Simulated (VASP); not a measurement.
Crystal: WBr6.

```
CELL_PARAMETERS angstrom
6.37000 0.00000 0.00000
2.14689 6.02917 0.00000
1.07957 3.01240 5.54256
ATOMIC_POSITIONS crystal
W 0.00000 0.00000 0.00000
Br 0.76400 0.07900 0.33300
Br 0.23600 0.92100 0.66700
Br 0.76400 0.41200 0.66700
Br 0.23600 0.58800 0.33300
Br 0.76400 0.74500 0.00000
Br 0.23600 0.25500 0.00000
```

The cell was built by a generator and needn't be a form met in nature.

```yaml
Program: VASP 6.6.1
Task: relaxation of cell and atoms
Functional: PBE
Potentials_or_basis: VASP PAW PBE potentials, release 64 (W_sv, Br)
Cutoff: 520 eV
k_mesh: 3 × 3 × 3
Occupations: gaussian, width 0.15 eV
Spin: no spin polarisation
```

At the start: pressure -2.7 GPa; volume 30.41 Å³/atom.

Problem. Where does the relaxation end?

Solution. Over 22 steps the energy falls by 90.2 meV/atom and the volume is 37.22 Å³/atom (+22.4 %); space group C2/m (No. 12, to 0.05 Å).

Step by step:
| step | energy change (eV) | largest force (eV/Å) | pressure (GPa) | volume (Å³) |
| --- | --- | --- | --- | --- |
| 1 | 0.0000 | 1.3240 | -2.75 | 212.87 |
| 2 | -0.1646 | 0.5058 | 4.62 | 197.18 |
| 3 | -0.2624 | 0.4069 | 1.44 | 202.79 |
| 4 | -0.3596 | 0.2872 | 1.10 | 207.82 |
| 5 | -0.4661 | 0.2363 | 0.61 | 220.00 |
| 6 | -0.5317 | 0.2927 | -0.11 | 228.12 |
| 7 | -0.5497 | 0.3908 | -0.40 | 232.49 |
| 8 | -0.5563 | 0.5837 | -1.02 | 241.34 |
| 9 | -0.5581 | 0.5035 | -0.69 | 237.30 |
| 10 | -0.5883 | 0.2363 | 0.05 | 239.39 |
| 11 | -0.5916 | 0.1607 | 0.39 | 240.22 |
| 12 | -0.5915 | 0.1471 | 0.53 | 240.51 |
| 13 | -0.6034 | 0.1079 | 0.38 | 244.53 |
| 14 | -0.6114 | 0.1749 | 0.31 | 249.80 |
| 15 | -0.6124 | 0.2238 | 0.33 | 252.15 |
| 16 | -0.6261 | 0.1688 | -0.28 | 258.84 |
| 17 | -0.6262 | 0.1734 | -0.26 | 259.27 |
| 18 | -0.6262 | 0.1794 | -0.29 | 260.14 |
| 19 | -0.6308 | 0.0868 | 0.07 | 261.46 |
| 20 | -0.6312 | 0.1005 | -0.07 | 261.18 |
| 21 | -0.6312 | 0.1013 | -0.07 | 261.11 |
| 22 | -0.6315 | 0.0302 | 0.18 | 260.56 |

Final structure:
```cif
data_structure
_symmetry_space_group_name_H-M 'P 1'
_symmetry_Int_Tables_number 1
_cell_length_a 6.8029
_cell_length_b 6.8564
_cell_length_c 6.8531
_cell_angle_alpha 59.976
_cell_angle_beta 80.285
_cell_angle_gamma 70.299
_cell_volume 260.56
loop_
_atom_site_label
_atom_site_type_symbol
_atom_site_fract_x
_atom_site_fract_y
_atom_site_fract_z
_atom_site_occupancy
W1 W 0.00000 0.00000 0.00000 1
Br1 Br 0.77661 0.07417 0.29491 1
Br2 Br 0.22339 0.92583 0.70509 1
Br3 Br 0.77668 0.36897 0.70521 1
Br4 Br 0.22332 0.63103 0.29479 1
Br5 Br 0.77791 0.77977 0.00005 1
Br6 Br 0.22209 0.22024 0.99995 1
```

Caveat: the volume moved by over 15 % at a fixed basis, so the end points are rough.

Timing: the PBE cell relaxation behind this (7 atoms in its input) took 6.5 min on one MPI rank of Intel Xeon Platinum 8488C (Sapphire Rapids). The command was `mpirun -np 1 vasp_std > vasp.out`. The host was shared, so the time is rough.
